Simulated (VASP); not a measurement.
NaHg:

```
CELL_PARAMETERS angstrom
3.94287 0.00000 0.00000
0.00000 3.94287 0.00000
0.00000 0.00000 3.61264
ATOMIC_POSITIONS crystal
Na 0.00000 0.00000 0.00000
Hg 0.50000 0.50000 0.00000
```

The cell was built by a generator and needn't be a form met in nature.

* Program: VASP 6.6.1
* Task: relaxation of cell and atoms
* Functional: PBE
* Potentials or basis: VASP PAW PBE potentials, release 64 (Na_sv_GW, Hg_sv_GW)
* Cutoff: 600 eV
* k mesh: 7 × 7 × 7
* Occupations: fermi-dirac, width 0.05 eV
* Spin: no spin polarisation

At the start: pressure 4.3 GPa; volume 28.08 Å³/atom.

Task: Where does the relaxation end?

Result: Over 11 steps the energy falls by 165.0 meV/atom and the volume is 29.59 Å³/atom (+5.4 %); space group P4/mmm (No. 123, to 0.05 Å).

Step by step:
```csv
step,energy change (eV),largest force (eV/Å),pressure (GPa),volume (Å³)
1,0.0000,0.0000,4.25,56.16
2,-0.2323,0.0000,0.61,62.29
3,-0.2730,0.0000,-0.41,65.43
4,-0.2510,0.0000,-1.78,71.78
5,-0.2792,0.0000,-0.94,67.47
6,-0.2792,0.0000,-0.93,67.24
7,-0.2985,0.0000,-0.77,65.50
8,-0.3232,0.0000,-0.42,62.09
9,-0.3063,0.0000,0.93,55.28
10,-0.3285,0.0000,-0.25,60.51
11,-0.3299,0.0000,-0.03,59.19
```

Final structure:
```yaml
crystal:
  lattice:
    - [4.39677, 0.00000, 0.00000]
    - [0.00000, 4.39677, 0.00000]
    - [0.00000, 0.00000, 3.06179]
  atoms:
    - { symbol: Na, position: [0.00000, 0.00000, 0.00000] }
    - { symbol: Hg, position: [0.50000, 0.50000, 0.00000] }
```

Timing: the PBE cell relaxation behind this (2 atoms in its input) took 4.8 min of wall time on one MPI rank of Intel Xeon Platinum 8375C (Ice Lake). The command was `mpirun -np 1 vasp_std > vasp.out`. The host was shared, so the time is rough.
